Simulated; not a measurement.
Computed with DFT PBE, scalar-relativistic, plane waves, PAW. All cells share a 420 eV cutoff and Γ-centred k meshes spaced about 0.3 Å⁻¹ or finer (0.25 for metals, 2π included). No spin polarisation. Cell and atoms relax within the symmetry of the start, first on a coarse mesh.

One candidate of a structure search for Mg₂Zn₃O was a cell proposed by chemical analogy (P6_3/mmc), with a guessed size:

```xyz
12
Lattice="2.9000 0.0000 0.0000 -1.4500 2.5115 0.0000 0.0000 0.0000 22.8000" Properties=species:S:1:pos:R:3 pbc="T T T"
Mg    1.4500    0.8372   12.5970
Mg    0.0000    1.6743   10.2030
Mg    0.0000    1.6743    1.1970
Mg    1.4500    0.8372   21.6030
Zn    0.0000    0.0000   19.2660
Zn    0.0000    1.6743   17.1000
Zn    0.0000    0.0000   14.9340
Zn    0.0000    0.0000    7.8660
Zn    1.4500    0.8372    5.7000
Zn    0.0000    0.0000    3.5340
O     0.0000    0.0000   11.4000
O     0.0000    0.0000    0.0000
```

**Question.** What does it relax into?

**Answer.** It goes from P6_3/mmc at 13.8 Å³/atom to P6_3/mmc at 14.7 Å³/atom. Conventional cell: a = 3.008 Å, c = 22.527 Å. Mg is surrounded by 3 O at 2.15 Å, 3 Zn at 2.86 Å and 9 Mg at 3.01–3.08 Å; Zn on a site of symmetry 3m is surrounded by 3 Zn at 2.71 Å, 3 Mg at 2.86 Å and 6 Zn at 3.01 Å; Zn on a site of symmetry -6m2 has 6 Zn at 2.71 Å and 6 Zn at 3.01 Å; around O lie 6 Mg at 2.15 Å.

Space group P6_3/mmc (No. 194). a = 3.008 Å, b = 3.008 Å, c = 22.527 Å, α = 90.00°, β = 90.00°, γ = 120.00°
```csv
atom,site,symmetry,x,y,z
Mg,4f,3m.,0.6667,0.3333,0.5565
Zn,4e,3m.,0.0000,0.0000,0.8424
Zn,2d,-6m2,0.3333,0.6667,0.7500
O,2a,-3m.,0.0000,0.0000,0.5000
```

**Question.** How far does this end lie above the lowest Mg₂Zn₃O cell of the search, and what is that cell?

**Answer.** It lies 39 meV/atom above the lowest cell, which is no proven ground state. Space group P-3m1 (No. 164), trigonal, a = 3.020 Å, c = 11.138 Å. Around Mg lie 3 O at 2.14 Å, 3 Zn at 2.84 Å and 9 Mg at 3.02–3.04 Å; around Zn on a site of symmetry 3m lie 3 Zn at 2.71 Å, 3 Mg at 2.84 Å and 6 Zn at 3.02 Å; Zn on a site of symmetry -3m is surrounded by 6 Zn at 2.71 Å and 6 Zn at 3.02 Å; O is surrounded by 6 Mg at 2.14 Å. Counting Mg or Zn atoms around O (for each partner element, those within 1.25 times its shortest distance or 1.15 times the sum of covalent radii, where it is the nearest in units of that sum or under 1.3), the guess's end and the lowest cell both have O 6. The lowest cell has 14.7 Å³/atom and no gap on its mesh; the guess's end has none either.

Trial moments fell under 0.15 μB along the way in P6_3/mmc; another start might hold them. The guess's end is held by its symmetry and can be a saddle point. Some types were kept out of the candidates beforehand, so the set may lack a known form.

Both cells are close-packed stacks in which Mg–O–Mg slabs alternate with three layers of zinc, and they differ mainly in stacking. The lowest cell is cubic-stacked throughout, whereas the guess has hexagonal stacking at Mg and at the middle Zn layer. This places O and the nearest Zn layer in eclipsed positions across Mg. If Zn draws charge from the more electropositive Mg, the eclipsing probably costs electrostatic energy and contributes to the 39 meV/atom, though the changed stacking within the zinc also plays a part.

The Mg–O distance of 2.15 Å is close to that in rocksalt MgO. Within the zinc, the contacts are 3.01 Å in the plane but 2.71 Å between layers, the reverse of the order in elemental zinc. This suggests that the oxide slab stretches the metal layers laterally and that they contract along the stacking axis in response. The missing gap fits the electron count, since O can take up only half of the Mg valence electrons. The energy difference ranks two arrangements of one composition and doesn't show stability against separation into MgO and Mg–Zn metal.

Wall-clock times, where recorded: PBE single point (2 runs, 12 atoms), 11 s each; PBE cell relaxation (3 runs, 6 to 12 atoms), 19 s to 1.7 min each. They ran on one thread of Intel Xeon 6975P-C (Granite Rapids). Launch command: `dft run input.yaml --threads 1 --pin off --max-ram 2560MiB --backend cpu --events-out ev --progress --plain --runs-dir out`. The times give a sense of scale, and aren't a controlled comparison. The hosts were shared, and the program was a development build.
